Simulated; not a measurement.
Theory: DFT PBE, scalar-relativistic, plane waves, PAW. Settings: cutoff 420 eV, Γ-centred meshes spaced at most about 0.3 Å⁻¹, and about 0.25 Å⁻¹ or finer for metals (2π included), Gaussian smearing. No spin polarisation.

Energies over the elements count from the elements' standard structures at the same level (O₂ as a molecule), with no fitted energy shifts.

These are static total energies at zero pressure. Larger cells and other orderings weren't all tried, so the list isn't exhaustive. No dispersion correction is applied, so the spacing and binding between layers, chains or molecules are poorly described.

A search for Zn2Ga2O3 gave 5 distinct relaxed structures. Coordination counts O atoms around Ga and Zn (those within 1.25 times the shortest such distance or 1.15 times the sum of covalent radii; a plus sign parts nearer from farther groups; the shortest distance is added where it is long for a bond; a slash parts the counts of unlike sites). Cells relaxed within their symmetry can be saddle points.

Question: What is the best candidate for Zn2Ga2O3?

Answer: The one with space group P3m1 (No. 156), reached from: a cell proposed by chemical analogy. It has a = 3.031 Å, c = 13.418 Å, 15.3 Å³/atom, no gap on the mesh. Zn on its first site has 3 Zn at 2.85 Å and 6 Zn at 3.03 Å; Zn on its second site has 3 Zn at 2.85 Å, 6 Zn at 3.03 Å, 3 O at 3.36 Å and 1 Ga at 3.69 Å; Ga on its first site has 4 O at 1.84–1.88 Å; O on its first site is surrounded by 1 Ga at 1.84 Å and 3 Ga at 2.15 Å; 3 more sites not described. Its energy over the elements is −1.10 eV/atom. Whether it is stable depends on the other phases of the system, which aren't compared here. An observed structure of this formula, if there is one, may be missing.

```cif
data_structure
_symmetry_space_group_name_H-M 'P 1'
_symmetry_Int_Tables_number 1
_cell_length_a 3.0310
_cell_length_b 3.0310
_cell_length_c 13.4178
_cell_angle_alpha 90.000
_cell_angle_beta 90.000
_cell_angle_gamma 120.000
_cell_volume 106.76
loop_
_atom_site_label
_atom_site_type_symbol
_atom_site_fract_x
_atom_site_fract_y
_atom_site_fract_z
_atom_site_occupancy
Zn1 Zn 0.00000 0.00000 0.64450 1
Zn2 Zn 0.66667 0.33333 0.81216 1
Ga1 Ga 0.00000 0.00000 0.31684 1
Ga2 Ga 0.66667 0.33333 0.08712 1
O1 O 0.00000 0.00000 0.17988 1
O2 O 0.66667 0.33333 0.36878 1
O3 O 0.33333 0.66667 0.02573 1
```

Question: How much higher is the P-6m2 structure with 14.7 Å³/atom and coordination Zn 3/6 from 3.7 Å, Ga 3 (reached from: random cell)?

Answer: 44 meV/atom. It has no gap on its mesh.

Question: How much higher is the P-3m1 structure with 14.1 Å³/atom and coordination Zn 1 from 3.1 Å, Ga 3+3 (reached from: Mg2H2O3 type (P-3m1))?

Answer: 17 meV/atom. It has no gap on its mesh.
